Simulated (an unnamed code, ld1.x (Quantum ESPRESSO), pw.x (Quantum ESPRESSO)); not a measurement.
Equation-of-state test of one PAW potential (Ru (Z = 44))

```json
{
  "Element": "ruthenium (Ru)",
  "Generator": "ld1.x (Quantum ESPRESSO) 7.5",
  "Type": "PAW",
  "Functional": "LDA (PW92)",
  "Relativity": "scalar-relativistic",
  "Frozen core": "[Ar] 3d10",
  "Valence charge": "16",
  "Reference configuration": "4s2 4p6 4d7 5s1 5p0",
  "Partial waves": "4s (bound): rcut 1.30, rcutus 1.55 bohr; 5s (bound): rcut 1.30, rcutus 1.55 bohr; 4p (bound): rcut 1.50, rcutus 1.65 bohr; 5p (bound, empty): rcut 1.50, rcutus 1.65 bohr; 4d (bound): rcut 1.50, rcutus 2.05 bohr; 4d channel at 3.3 Ry: rcut 1.50, rcutus 2.05 bohr",
  "Local potential": "all-electron potential smoothed inside 1.60 bohr (lloc = -1)",
  "Core correction": "Bessel-smoothed model core, default radius (core density twice the valence density)",
  "Augmentation charge": "BESSEL, radius 1.15 bohr"
}
```

Atomic tests: configuration tests: test run stopped at test 4 of 9 (negative rho); lowest eigenvalue of the overlap operator: -0.19 (p channel); it is negative, so in a basis up to 400 Ry S is not positive definite.

Crystal test: sc Ru in pw.x 7.5, no spin, 13³ k-points, Fermi–Dirac smearing 0.01 Ry, cutoffs 50/400 Ry. The lattice is a test structure that the element need not adopt, and mesh and smearing are coarse.

pw.x input:

```
&control
  calculation='scf', prefix='x', pseudo_dir='./', outdir='./tmp', tstress=.true., disk_io='low'
/
&system
  ibrav=0, nat=1, ntyp=1, ecutwfc=50, ecutrho=400, nbnd=16,
  occupations='smearing', smearing='fd', degauss=0.01
/
&electrons
  conv_thr=1e-09, mixing_beta=0.4, electron_maxstep=70
/
ATOMIC_SPECIES
Ru 1.0 Ru.UPF
CELL_PARAMETERS angstrom
  2.46566391 0.00000000 0.00000000
  0.00000000 2.46566391 0.00000000
  0.00000000 0.00000000 2.46566391
ATOMIC_POSITIONS crystal
Ru 0.0000 0.0000 0.0000
K_POINTS automatic
13 13 13 0 0 0
```

```bash
pw.x < Ru.scf.in > Ru.scf.out
```

Question: How does the run end?

Answer: Failed (cdiaghg: S matrix not positive definite). The atomic test gives a lowest overlap eigenvalue of -0.19 in the p channel. The ghost test of this file was not conclusive. Its overlap operator is not positive definite. Atomic configuration tests: test run stopped at test 4 of 9 (negative rho). The log shows:

```
Message from routine setup:
     using ibrav=0 with symmetry is DISCOURAGED, use correct ibrav instead
     lattice parameter (alat)  =       4.6594  a.u.
     unit-cell volume          =     101.1575 (a.u.)^3
     number of electrons       =        16.00
     number of Kohn-Sham states=           16
     kinetic-energy cutoff     =      50.0000  Ry
     charge density cutoff     =     400.0000  Ry
     scf convergence threshold =      1.0E-09
     Exchange-correlation= SLA  PW   NOGX NOGC
     number of k points=    84  Fermi-Dirac smearing, width (Ry)=  0.0100
     iteration #  1     ecut=    50.00 Ry     beta= 0.40
     Error in routine cdiaghg (58):
     S matrix not positive definite
```
